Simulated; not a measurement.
# NaFeAs (P4/nmm): magnetic orders compared, part 2 of 4

Aim: at the geometry relaxed with parallel moments, start NaFeAs (P4/nmm) in several magnetic orders and compare their energies.

DFT PBE, scalar-relativistic, plane waves, PAW.

### Step 3. Ferromagnetic, larger cell

Input file input.yaml:

```yaml
crystal:
  lattice:
    - [3.7626639472, 0.0, 0.0]
    - [0.0, 3.7626639472, 0.0]
    - [0.0, 0.0, 15.1259820809]
  atoms:
    - { symbol: Na, position: [0.5, 0.0, 0.1782596381] }
    - { symbol: Na, position: [0.0, 0.5, 0.3217403619] }
    - { symbol: Fe, position: [0.0, 0.0, 0.0], spin: 2.5 }
    - { symbol: Fe, position: [0.5, 0.5, 0.0], spin: 2.5 }
    - { symbol: As, position: [0.5, 0.0, 0.398986961] }
    - { symbol: As, position: [0.0, 0.5, 0.101013039] }
    - { symbol: Na, position: [0.5, 0.0, 0.6782596381] }
    - { symbol: Na, position: [0.0, 0.5, 0.8217403619] }
    - { symbol: Fe, position: [0.0, 0.0, 0.5], spin: 2.5 }
    - { symbol: Fe, position: [0.5, 0.5, 0.5], spin: 2.5 }
    - { symbol: As, position: [0.5, 0.0, 0.898986961] }
    - { symbol: As, position: [0.0, 0.5, 0.601013039] }
basis:
  ecutwfc: 300
  ecutrho_ratio: 4
kpoints:
  mp_grid: { grid: [4, 4, 1] }
hamiltonian:
  xc: pbe
scf:
  occupations: { method: gaussian, width: 0.05 }
  lower_state_search: "off"
output:
  forces: true
  stress: true
  eigenvalues: true
  populations: true
magnetization:
  spin_polarized: true
```

The run is started by

```console
$ dft run input.yaml --threads 2 --pin off --max-ram 5120MiB --backend cpu --events-out ev --progress --plain --runs-dir out
```

The log of the run:

```text
Warning: basis.ecutwfc = 300 eV is below the records' recommended 420 eV, and the density's cutoff is lower with it unless basis.ecutrho_ratio is high enough to keep the records' density cutoff: compare with a run at a higher cutoff
Warning: basis.ecutrho_ratio = 4 (ecutrho = 1200 eV) is below the records' recommended 1680 eV
Warning: RAYON_NUM_THREADS=2 ignored (pool sized by the plan → 2); use --threads N
Engine: dft, aarch64-unknown-linux-gnu
Pseudopotentials: kind: paw
Pseudopotential: Na, paw, valence charge 9, recommended cutoff 420 eV (normal), Na.paw
Pseudopotential: Fe, paw, valence charge 16, recommended cutoff 420 eV (normal), Fe.paw
Pseudopotential: As, paw, valence charge 15, recommended cutoff 420 eV (normal), As.paw
Functional definition: PBE
  parameter kappa = 0.804
  parameter beta = 0.06672455060314922
  exchange = pbe_x(kappa = kappa, mu = beta*pi^2/3)
  correlation = pbe_c(beta = beta)
Crystal: 12 atoms, lattice volume = 214.148 Å³
Basis set: ecut = 300 eV, 2555 PW (Γ), exchange–correlation on 48×48×180 points (8 copies of the dense FFT grid, shifted against one another)
Bands: 102, of which v1, the nominal top of the filled ones, is band 80 counted from 1 (79 counted from 0)
Symmetry: 32 space group operations
Space group: P4/nmm (ITA 129), of the structure as read, at distance tolerance 6.0e-5 Å
Magnetic group: BNS 129.411 (UNI 1071), of the structure as read, at distance tolerance 6.0e-5 Å
k-points: 6 of 16
Non-local potential: Na, projectors of the file, l = 0: 3, l = 1: 2, l = 2: 1
Non-local potential: Fe, projectors of the file, l = 0: 3, l = 1: 2, l = 2: 3, l = 3: 1
Non-local potential: As, projectors of the file, l = 0: 2, l = 1: 2, l = 2: 3, l = 3: 1
PAW form: soft (Blöchl's): semilocal exchange-correlation on the pseudo side does not see the compensation charge
PAW one-centre angular grid: Na, 110 points (default); XC on 64 Gauss nodes
PAW one-centre angular grid: Fe, 590 points (default); XC on 64 Gauss nodes
PAW one-centre angular grid: As, 590 points (default); XC on 64 Gauss nodes
Initial density: superposition of atomic densities (chi_scale 0.1, normalization cell, long waves kept (reshape's long-wave potential 0.24 eV rms))
Starting moments: Σ|m| = 10 μB on 4 of 12 sites
Initial wavefunctions: pseudopotential atomic-orbital guess
Functional: x = pbe(κ = 0.804, μ = 0.2195149727645171), c = pbe(β = 0.06672455060314922)
SCF iter   1: F=—  HF=-43298.292865 eV  |F-HF|=—  |Δ(HF+E_count)|=         —  Δρ=1.13e-1 (↑3.50e-2 ↓1.13e-1)  dr2=6.02e1  dr2_m=4.58e0  M=4.815 μB ∫|m|=6.372 μB  β_m=0.30  ethr=3.10e-3  ⟨swp⟩=5.0  Hψ=3696  notcnv=0  defer=26
preconditioner: auto → Resta (q_TF=auto, 2.599 Å⁻¹)  ε∞=6.9  [insulator: Δε(μ)=0.064 eV  Ē_g=7.794 eV  σ=0.050 eV  W_gap=0.58  n_scr=68 (ndim 8)  ℏωp=19.0 eV  f_vac=0.025  D(μ)=11.70/eV (n_scr^D=102)  ε∞_Penn≈6.9]
spin=Collinear: Resta preconditioning applied to the charge; magnetization (m = ρ↑ − ρ↓) channel mixes plain (no charge-response kernel on spin).
SCF iter   2: F=—  HF=-43295.950661 eV  |F-HF|=—  |Δ(HF+E_count)|=    2.34e0  Δρ=5.78e-2 (↑5.61e-2 ↓5.78e-2)  dr2=2.43e1  dr2_m=2.70e-1  M=8.835 μB ∫|m|=9.242 μB  β_m=1.00  ethr=3.10e-3  ⟨swp⟩=3.0  Hψ=2502  notcnv=0  defer=152
preconditioner: auto → Kerker (q_TF=auto, 2.599 Å⁻¹)  [metal: Δε(μ)=0.030 eV  Ē_g=7.387 eV  σ=0.050 eV  W_gap=0.31  n_scr=68 (ndim 8)  ℏωp=19.0 eV  f_vac=0.032  D(μ)=18.54/eV (n_scr^D=246)]
spin=Collinear: Kerker preconditioning applied to the charge; magnetization (m = ρ↑ − ρ↓) channel mixes plain (no charge-response kernel on spin).
SCF iter   3: F=—  HF=-43293.742658 eV  |F-HF|=—  |Δ(HF+E_count)|=    2.21e0  Δρ=1.70e-2 (↑1.70e-2 ↓1.66e-2)  dr2=1.80e0  dr2_m=1.15e-1  M=7.672 μB ∫|m|=8.590 μB  β_m=0.30  ethr=3.10e-3  ⟨swp⟩=2.2  Hψ=2165  notcnv=0  defer=150
SCF iter   4: F=—  HF=-43293.248363 eV  |F-HF|=—  |Δ(HF+E_count)|=   4.94e-1  Δρ=1.17e-2 (↑1.09e-2 ↓1.17e-2)  dr2=8.02e-1  dr2_m=2.81e-2  M=7.779 μB ∫|m|=8.689 μB  β_m=1.00  ethr=1.12e-3  ⟨swp⟩=2.2  Hψ=2308  notcnv=0  defer=150
SCF iter   5: F=—  HF=-43293.200541 eV  |F-HF|=—  |Δ(HF+E_count)|=   4.78e-2  Δρ=7.17e-3 (↑7.17e-3 ↓3.45e-3)  dr2=2.34e-1  dr2_m=2.61e-2  M=7.447 μB ∫|m|=8.468 μB  β_m=0.30  ethr=5.01e-4  ⟨swp⟩=2.1  Hψ=1430  notcnv=0  defer=150
SCF iter   6: F=—  HF=-43293.211201 eV  |F-HF|=—  |Δ(HF+E_count)|=   1.07e-2  Δρ=8.81e-3 (↑8.81e-3 ↓3.65e-3)  dr2=1.45e-1  dr2_m=6.49e-2  M=7.208 μB ∫|m|=8.261 μB  β_m=0.30  ethr=1.46e-4  ⟨swp⟩=2.2  Hψ=1473  notcnv=0  defer=148
SCF iter   7: F=—  HF=-43293.225433 eV  |F-HF|=—  |Δ(HF+E_count)|=   1.42e-2  Δρ=5.96e-3 (↑5.09e-3 ↓5.96e-3)  dr2=5.48e-3  dr2_m=5.81e-2  M=7.127 μB ∫|m|=8.156 μB  β_m=0.30  ethr=9.08e-5  ⟨swp⟩=2.0  Hψ=1381  notcnv=0  defer=148
SCF iter   8: F=—  HF=-43293.241592 eV  |F-HF|=—  |Δ(HF+E_count)|=   1.62e-2  Δρ=4.98e-3 (↑3.79e-3 ↓4.98e-3)  dr2=8.62e-3  dr2_m=3.74e-2  M=7.120 μB ∫|m|=8.120 μB  β_m=0.30  ethr=3.42e-6  ⟨swp⟩=2.0  Hψ=1944  notcnv=0  defer=148
SCF iter   9: F=—  HF=-43293.250768 eV  |F-HF|=—  |Δ(HF+E_count)|=   9.18e-3  Δρ=3.76e-3 (↑3.40e-3 ↓3.76e-3)  dr2=2.00e-3  dr2_m=2.50e-2  M=7.111 μB ∫|m|=8.088 μB  β_m=0.30  ethr=3.42e-6  ⟨swp⟩=2.0  Hψ=1187  notcnv=0  defer=148
Mixer restart at iter 9: flushing history
spin-set hold released at iteration 9 (site moments contracting): the magnetisation degrees of freedom join the quasi-Newton model from the next iteration; the mixer history was flushed
[... 6 lines left out ...]
SCF iter  16: F=—  HF=-43293.273441 eV  |F-HF|=—  |Δ(HF+E_count)|=   9.32e-4  Δρ=1.45e-3 (↑1.06e-3 ↓1.45e-3)  dr2=5.78e-4  dr2_m=2.93e-3  M=6.507 μB ∫|m|=7.307 μB  β_m=0.68  ethr=2.40e-7  ⟨swp⟩=2.0  Hψ=2029  notcnv=0  defer=148  recentre
SCF iter  17: F=—  HF=-43293.274060 eV  |F-HF|=—  |Δ(HF+E_count)|=   6.20e-4  Δρ=5.95e-4 (↑5.18e-4 ↓5.95e-4)  dr2=2.55e-4  dr2_m=5.42e-4  M=6.584 μB ∫|m|=7.425 μB  β_m=0.55  ethr=2.40e-7  ⟨swp⟩=2.2  Hψ=2080  notcnv=0  defer=148
SCF iter  18: F=—  HF=-43293.274104 eV  |F-HF|=—  |Δ(HF+E_count)|=   4.34e-5  Δρ=4.33e-4 (↑3.03e-4 ↓4.33e-4)  dr2=1.45e-4  dr2_m=2.49e-4  M=6.568 μB ∫|m|=7.403 μB  β_m=0.47  ethr=1.59e-7  ⟨swp⟩=2.0  Hψ=1810  notcnv=0  defer=148
SCF iter  19: F=—  HF=-43293.274182 eV  |F-HF|=—  |Δ(HF+E_count)|=   7.88e-5  Δρ=1.37e-4 (↑1.37e-4 ↓1.24e-4)  dr2=1.31e-5  dr2_m=2.90e-5  M=6.534 μB ∫|m|=7.358 μB  β_m=0.58  ethr=9.07e-8  ⟨swp⟩=2.1  Hψ=2001  notcnv=0  defer=148
SCF iter  20: F=—  HF=-43293.274066 eV  |F-HF|=—  |Δ(HF+E_count)|=   1.16e-4  Δρ=1.75e-4 (↑9.59e-5 ↓1.75e-4)  dr2=2.52e-5  dr2_m=3.43e-5  M=6.550 μB ∫|m|=7.380 μB  β_m=0.58  ethr=8.17e-9  ⟨swp⟩=2.2  Hψ=2052  notcnv=0  defer=148
SCF iter  21: F=—  HF=-43293.274077 eV  |F-HF|=—  |Δ(HF+E_count)|=   1.10e-5  Δρ=1.69e-5 (↑1.69e-5 ↓8.41e-6)  dr2=5.18e-7  dr2_m=2.72e-7  M=6.541 μB ∫|m|=7.367 μB  β_m=0.79  ethr=8.17e-9  ⟨swp⟩=2.0  Hψ=1728  notcnv=0  defer=148
SCF iter  22: F=—  HF=-43293.274077 eV  |F-HF|=—  |Δ(HF+E_count)|=   4.68e-8  Δρ=9.12e-6 (↑8.53e-6 ↓9.12e-6)  dr2=1.27e-7  dr2_m=1.36e-7  M=6.541 μB ∫|m|=7.368 μB  β_m=0.90  ethr=3.24e-10  ⟨swp⟩=1.8  Hψ=1210  notcnv=0  defer=148
iter 23 met the thresholds in force, and the SCF goes on: an eigenvalue changes by 0.97 meV, over its tolerance of 0.50 meV (output.eigenvalues, Limitations)
SCF iter  23: F=-43293.274077 eV  HF=-43293.274077 eV  |F-HF|=6.54e-8  |Δ(HF+E_count)|=   6.01e-8  Δρ=5.24e-6 (↑5.24e-6 ↓1.38e-6)  dr2=8.87e-8  dr2_m=1.03e-8  M=6.542 μB ∫|m|=7.368 μB  β_m=0.78  ethr=6.25e-11  ⟨swp⟩=8.9  Hψ=4548  notcnv=0
SCF iter  24: F=-43293.274077 eV  HF=-43293.274077 eV  |F-HF|=1.19e-8  |Δ(HF+E_count)|=   1.64e-9  Δρ=1.78e-6 (↑8.76e-7 ↓1.78e-6)  dr2=1.57e-8  dr2_m=6.61e-10  M=6.542 μB ∫|m|=7.369 μB  ethr=5.54e-11  ⟨swp⟩=2.0  Hψ=3268  notcnv=0
SCF 1 converged in 24 iterations: F = -43293.274077 eV  dr2 = 1.57e-8
SCF converged after 24 iterations
an eigenvalue changed by more than its tolerance at an iteration that met the thresholds in force, so the SCF went on 1 time: the last check found none over its tolerance
Magnetization: 6.5418 μB (83.2709 up, 76.7291 down)
Absolute magnetization: 7.3720 μB (∫|ρ↑−ρ↓|, with the PAW one-centre terms)
Spin contamination: 0.2390 ħ² per cell (⟨S²⟩ above its minimum at these occupations)
Per-site moments (μB) at R_I (Å): [(0.01631128577656496, 1.1986692295294337), (0.016311285776565074, 1.1986692295294334), (1.6156076974221663, 0.9997449477105615), (1.6156076974221663, 0.9997449477105615), (-0.05508106207563651, 0.9997449477105618), (-0.05508106207563673, 0.9997449477105615), (0.016311285776564908, 1.1986692295294332), (0.016311285776564963, 1.1986692295294332), (1.6156076974221663, 0.9997449477105618), (1.6156076974221665, 0.9997449477105618), (-0.05508106207563652, 0.9997449477105618), (-0.055081062075636934, 0.9997449477105619)]
Free energy (F): -43293.274077 eV
Harris-Foulkes:  -43293.274077 eV  (|F-HF|=1.19e-8)
Internal energy: -43293.264685 eV  (E = F + TS)
E sigma→0 (E₀):  -43293.269381 eV
Entropy (-TS):   -0.009392 eV (-0.783 meV/atom)
Fermi energy:    10.050614 eV
--- Per-component energies (eV) ---
  E_band       = -3018.302403
  E_kinetic    = 2308.643757
  E_local      = -28205.824944  (includes V_loc(G=0)·N_el)
  E_nonlocal   = -1300.774128
  E_hartree    = 12908.360114
  E_xc         = -945.612893
  E_vxc        = -1126.511431  (∫ρ·V_xc dr)
  E_paw        = -13899.373389  (= ΣΔE_a)
  E_vpaw       = -510.585344  (= ΣTr[D̂ρ^β])
  E_aug_tail   = 0.011862  (compensation charges beyond the density's cutoff)
  E_ewald      = -14158.695064
  E_smearing   = -0.009392  (= −TS)
  E_closure    = 0.000000  (closes the sum)
  Σ components = -43293.274077   (vs F -43293.274077, Δ=0.00e0)
--- Forces (eV/Å), atoms counted from 1 ---
  atom   1  Na    -0.00000000     0.00000000    -0.01352097
  atom   2  Na     0.00000000     0.00000000     0.01352097
  atom   3  Fe    -0.00000000     0.00000000    -0.00000000
  atom   4  Fe    -0.00000000     0.00000000    -0.00000000
  atom   5  As     0.00000000    -0.00000000     0.14912084
  atom   6  As    -0.00000000     0.00000000    -0.14912084
  atom   7  Na    -0.00000000     0.00000000    -0.01352097
  atom   8  Na     0.00000000     0.00000000     0.01352097
  atom   9  Fe    -0.00000000     0.00000000     0.00000000
  atom  10  Fe    -0.00000000     0.00000000     0.00000000
  atom  11  As    -0.00000000    -0.00000000     0.14912084
  atom  12  As    -0.00000000     0.00000000    -0.14912084
  max |Σ_I F_I| component: 1.31e-26 eV/Å
--- Stress (GPa, compression-positive) ---
       -0.005601       0.000000       0.000000
        0.000000      -0.005601       0.000000
        0.000000       0.000000      -0.554049
  P = ⅓ Tr σ = -0.1884 GPa (-1.884 kbar)
--- Band table (eV; the first three rows and the last of 12) ---
  k-point 0 ↑: bands = ["-78.0546", "-78.0546", "-78.0297", "-78.0293", "-44.2282", "-44.2282", "-44.2234", "-44.2234", "-44.1179", "-44.1179", "-44.1174", "-44.1174", "-43.9252", "-43.9244", "-43.8991", "-43.8940", "-42.5420", "-42.5420", "-42.5380", "-42.5376", "-25.6168", "-25.6168", "-25.6166", "-25.6160", "-25.6092", "-25.6075", "-25.6075", "-25.6073", "-25.6053", "-25.6053", "-25.6047", "-25.6047", "-25.6037", "-25.6037", "-25.6021", "-25.6021", "-25.5876", "-25.5875", "-25.5873", "-25.5872", "-14.4834", "-14.4834", "-14.4801", "-14.4801", "-14.4670", "-14.4642", "-14.4598", "-14.4598", "-14.4591", "-14.4591", "-14.4369", "-14.4352", "-2.3264", "-2.2678", "-1.3513", "-1.2517", "4.4488", "4.9683", "4.9773", "5.3366", "6.1605", "6.1605", "6.1948", "6.1948", "6.7853", "6.7860", "7.6494", "7.6494", "7.6581", "7.6581", "8.0173", "8.1551", "8.5640", "8.5655", "8.6525", "8.7426", "8.7497", "9.3811", "9.3811", "9.4077", "9.4077", "9.7948", "9.8103", "9.8893", "11.1111", "11.7616", "11.7616", "11.9127", "11.9127", "13.2453", "13.5773", "14.1062", "14.2811", "14.5971", "14.7156", "15.0009", "15.2115", "15.2240", "16.2015", "16.2015", "17.2316", "17.2316"]
[... 3 lines left out ...]
--- Löwdin populations: 12 sites ---
  site symbol       q [e]    m [muB]
     0     Na      8.4328     0.0371
     1     Na      8.4328     0.0371
     2     Fe     15.5773     1.6640
     3     Fe     15.5773     1.6640
     4     As     15.7165    -0.0580
     5     As     15.7165    -0.0580
     6     Na      8.4328     0.0371
     7     Na      8.4328     0.0371
     8     Fe     15.5773     1.6640
     9     Fe     15.5773     1.6640
    10     As     15.7165    -0.0580
    11     As     15.7165    -0.0580
  spilling = 0.006835 (of n_electrons = 160.000000)
```

Run time: 15 s. Hardware: 2 threads of Arm Neoverse V1, shared host; peak memory 0.56 GiB.

In short: volume 17.846 Å³/atom, pressure -0.19 GPa, a metal on this mesh, moments in the atoms' spheres Fe 1.62; As -0.06 μB.

(Continued in part 3 of 4.)
